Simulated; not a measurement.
Level of theory: DFT PBE, scalar-relativistic, plane waves, PAW, and for the lanthanide a 4f-in-core norm-conserving potential. All cells share a 630 eV cutoff and Γ-centred k meshes spaced at most about 0.3 Å⁻¹ (about 0.25 or finer for metals, 2π included). No spin polarisation in the final relaxations.

These are static total energies at zero pressure.

Compare these two cells of DyRuC, each relaxed at this level.

1.

```
Dy Ru C
1.0
     3.49647    0.00000    0.00000
    -1.74823    3.02803    0.00000
     0.00000    0.00000    4.42790
Dy Ru C
1 1 1
Direct
  0.00000 0.00000 0.00000
  0.33333 0.66667 0.50000
  0.66667 0.33333 0.50000
```

2.

```
Dy Ru C
1.0
     3.53924    0.00000    0.00000
    -1.76962    3.06507    0.00000
     0.00000    0.00000    8.53626
Dy Ru C
2 2 2
Direct
  0.00000 0.00000 0.00000
  0.00000 0.00000 0.50000
  0.33333 0.66667 0.25000
  0.66667 0.33333 0.75000
  0.33333 0.66667 0.75000
  0.66667 0.33333 0.25000
```

Task: Which would you expect to be lower, and how large is the difference?

Result: Cell 2 is lower, by 41 meV/atom. Cell 1 has space group P-6m2 (No. 187), 15.6 Å³/atom and no gap on its mesh; cell 2 has space group P6_3/mmc (No. 194), 15.4 Å³/atom and no gap. Counting C atoms around Dy and Ru (those within 1.25 times the shortest such distance or 1.15 times the sum of covalent radii, 1.27 where that leaves under three), cell 1 and cell 2 both have Dy 6, Ru 3. Both come from invented guesses.

Cells relaxed within their symmetry can be saddle points.

The lanthanide is trivalent by construction, without f bands, f moments or other valences.

Of two of the runs behind this (PBE cell relaxation; inputs of 3 to 6 atoms), the shorter took 3.6 min of wall time and the longer 10 min, on one thread of Intel Xeon at 2.7 GHz. Launch command: `dft run input.yaml --threads 1 --pin off --max-ram 2560MiB --backend cpu --events-out ev --progress --plain --runs-dir out`. The hosts were shared with other jobs. The program was a development build.
